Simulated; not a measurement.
Method: DFT PBE, scalar-relativistic, plane waves, PAW. All cells share a 420 eV cutoff and Γ-centred k meshes spaced at most about 0.3 Å⁻¹ (about 0.25 or finer for metals, 2π included). No spin polarisation.

Each guess is relaxed in cell and atoms at zero pressure, on a coarse mesh first where it starts far from rest and then on a converged one. The steps can't lower the symmetry of the start, but it can rise. Energies are static (0 K, no zero-point motion).

Two unrelaxed guesses for B3Sb2P:

Guess 1.

```yaml
crystal:
  lattice:
    - [5.66951, 0.00000, 0.00000]
    - [-2.83475, 4.90994, 0.00000]
    - [0.00000, 0.00000, 3.49332]
  atoms:
    - { symbol: B, position: [0.50000, 0.00000, 0.50000] }
    - { symbol: B, position: [0.50000, 0.50000, 0.50000] }
    - { symbol: B, position: [0.00000, 0.50000, 0.50000] }
    - { symbol: Sb, position: [0.33333, 0.66667, 0.00000] }
    - { symbol: Sb, position: [0.66667, 0.33333, 0.00000] }
    - { symbol: P, position: [0.00000, 0.00000, 0.00000] }
```

Guess 2.

```yaml
crystal:
  lattice:
    - [2.60667, -4.32562, 0.00000]
    - [2.60667, 4.32562, 0.00000]
    - [0.00000, 0.00000, 4.16803]
  atoms:
    - { symbol: B, position: [0.16659, 0.83341, 0.00000] }
    - { symbol: B, position: [0.83341, 0.16659, 0.00000] }
    - { symbol: B, position: [0.00000, 0.00000, 0.50000] }
    - { symbol: Sb, position: [0.00000, 0.50000, 0.50000] }
    - { symbol: Sb, position: [0.50000, 0.00000, 0.50000] }
    - { symbol: P, position: [0.50000, 0.50000, 0.00000] }
```

Task: Which guess leads to the lower structure, and by how much?

Result: Guess 2 ends lower, by 0.89 eV/atom. Guess 1: P6/mmm at 16.2 Å³/atom → P6/mmm at 17.2 Å³/atom; Guess 2: Cmmm at 15.7 Å³/atom → Cmmm at 15.6 Å³/atom. The shortest distance is 2.40 Å (B–Sb) in the end of guess 1 and 1.67 Å (B–B) in the end of guess 2. The end of guess 2 holds B–B chains (shortest 1.67 Å) and Sb–Sb chains (shortest 3.01 Å); in the end of guess 1 the shortest B–B distance is 3.00 Å and the shortest Sb–Sb distance is 3.31 Å, near bonding range too. End of guess 1. Conventional cell: a = 6.006 Å, c = 3.306 Å. B is surrounded by 4 Sb at 2.40 Å, 4 B at 3.00 Å, 2 B at 3.31 Å and 4 P at 3.43 Å; around Sb lie 6 B at 2.40 Å, 5 Sb at 3.31–3.47 Å and 3 P at 3.47 Å; around P lie 2 P at 3.31 Å, 12 B at 3.43 Å and 6 Sb at 3.47 Å (long against the sum of covalent radii). End of guess 2. Conventional cell: a = 7.346 Å, b = 8.482 Å, c = 3.008 Å. Around B on a site of symmetry m2m lie 3 B at 1.67–1.72 Å, 4 Sb at 2.70 Å, 2 B at 3.01 Å and 1 P at 3.40 Å; Sb is surrounded by 6 B at 2.70–2.81 Å, 2 Sb at 3.01 Å and 4 P at 3.18 Å; P is surrounded by 2 P at 3.01 Å, 8 Sb at 3.18 Å and 2 B at 3.40 Å; 1 more site not described.

Ends held by symmetry can be saddle points. Neither end is the lowest form computed: that has space group P-6m2 (No. 187) and lies 0.40 eV/atom below the better end. Even the lowest of the cells shown lies +0.80 eV/atom against the elements. Spin–orbit coupling, which can matter for Sb, is left out. Some types were kept out of the candidates beforehand, so the set may lack a known form.
